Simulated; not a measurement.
Theory: DFT PBE, scalar-relativistic, plane waves, PAW, and for the lanthanide a 4f-in-core norm-conserving potential. Settings: cutoff 690 eV, Γ-centred meshes spaced at most about 0.3 Å⁻¹, and about 0.25 Å⁻¹ or finer for metals (2π included), Gaussian smearing. No spin polarisation.

Temperature and zero-point effects are left out.

Task: Which of these relaxed structures of Sm₂F is the lowest in energy?
1.

```xyz
3
Lattice="4.6893 0.0000 0.0000 0.0000 4.6893 0.0000 0.0000 0.0000 3.2417" Properties=species:S:1:pos:R:3 pbc="T T T"
Sm    0.0000    2.3446    0.0000
Sm    2.3446    0.0000    0.0000
F     0.0000    0.0000    1.6208
```

2.

```xyz
3
Lattice="3.8130 0.0000 0.0000 0.0000 3.8130 0.0000 0.0000 0.0000 5.6221" Properties=species:S:1:pos:R:3 pbc="T T T"
Sm    0.0000    1.9065    1.4118
Sm    1.9065    0.0000    4.2102
F     0.0000    0.0000    0.0000
```

Result: 2. The other, cell 1, lies 0.74 eV/atom higher. Forms: cell 2 P-4m2; cell 1 P4/mmm. Counting F atoms around Sm (those within 1.25 times the shortest such distance or 1.15 times the sum of covalent radii, 1.27 where that leaves under three): cell 2 has Sm 2; cell 1 has Sm 4. Both come from invented guesses.

In P-4m2, P4/mmm an odd number of valence electrons (the lanthanide is held trivalent, its 4f shell in the core) allows no gap without spin; another valence of the lanthanide, a larger cell or a magnetic state could open one. Cells relaxed within their symmetry can be saddle points. Some structure types and database cells were kept out of the candidates from the start, so a known form may be missing.

The lanthanide is trivalent by construction, without f bands, f moments or other valences.
